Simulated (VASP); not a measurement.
Write the native input for VASP 6.6.1 that does the following.

```
Task                   : relaxation of cell and atoms
Functional             : PBE
Potentials or basis    : VASP PAW PBE potentials, release 64 (Ti_sv, Sn_d)
Cutoff                 : 520 eV
k mesh                 : 6 × 6 × 8
Occupations            : gaussian, width 0.1 eV
Spin                   : no spin polarisation
Further INCAR settings : ALGO = Normal; EDIFF = 1e-07; IBRION = 2; POTIM = 0.3; EDIFFG = -0.005; NSW = 60; ISIF = 3
```

The structure of Ti2Sn lies in POSCAR:

```
Ti2Sn                                   
1.0
    7.4378721573     -0.0000000000      0.0000000000
   -3.7189360737      6.4413862345     -0.0000000000
    0.0000000000     -0.0000000000      3.6175246573
  Ti              Sn            
     6     3
Direct
     0.2677654728398440    0.0000000000000000    0.0000000000000000
     0.7322345271601560    0.7322345271601558    0.0000000000000000
     0.0000000000000000    0.2677654728398443    0.0000000000000000
     0.6032260487273746    0.0000000000000001    0.5000000000000000
     1.0000000000000000    0.6032260487273744    0.5000000000000000
     0.3967739512726253    0.3967739512726254    0.5000000000000000
     0.3333333300000021    0.6666666699999979    0.0000000000000000
     0.6666666699999979    0.3333333300000021    0.0000000000000000
     0.0000000000000000    0.0000000000000000    0.5000000000000000
```

The cell was built by a generator and needn't be a form met in nature.

The input as run:

INCAR

```
PREC = Accurate
ENCUT = 520
EDIFF = 1E-7
ISMEAR = 0
SIGMA = 0.1
LREAL = False
LASPH = True
NELM = 120
ALGO = Normal
ISIF = 3
LWAVE = False
LCHARG = False
GGA = PE
IBRION = 2
NSW = 60
EDIFFG = -0.005
POTIM = 0.3
KPAR = 8
```

KPOINTS

```
Automatic mesh
0
Gamma
  6 6 8
```

Potentials or basis: VASP PAW PBE potentials, release 64 (Ti_sv, Sn_d).

Run with:

```bash
$ cat potpaw_PBE.64/Ti_sv/POTCAR potpaw_PBE.64/Sn_d/POTCAR > POTCAR
$ mpirun -np 8 vasp_std > vasp.out
```

Results of the run:

```json
{
 "Pressure after relaxing": "0.0 GPa",
 "Band gap on the k mesh": "none (metal or under the smearing width)"
}
```

Caveat: the relaxation stopped at its first step, so nothing moved.

Run time: 90 s on 8 MPI ranks on Intel(R) Xeon(R) Platinum 8488C (Sapphire Rapids), on a shared host, peak memory 0.52 GiB a rank.
